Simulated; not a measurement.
**Equation of state of lead, dhcp**

The calculation used DFT, BLYP, plane waves (420 eV) with PAW, scalar-relativistic. The PAW files were generated under PBE, with cores re-solved for the functional.

The cell is scaled uniformly from the relaxed one, with fractional coordinates and shape fixed. Energies are extrapolated to zero smearing, pressures are those at the given smearing. Magnetic state: spin not included.

```tsv
V (Å³/atom)	E − E₀ (meV/atom)	P (GPa)
30.607	63.5	5.52
31.999	25.9	3.25
33.390	6.0	1.46
34.781	0.0	0.03
36.172	5.1	-1.10
37.564	19.1	-2.00
38.955	40.1	-2.72
```

Q: Fit a third-order Birch-Murnaghan equation.

A: V₀ = 34.78 Å³/atom, B₀ = 32 GPa, B₀′ = 4.7.

Time and hardware: 7 timed runs behind this (BLYP equation of state; inputs of 4 atoms) needed 9.1 to 13 s of wall time each (median 11 s), on 2 threads (processor not recorded). The program was a development build.
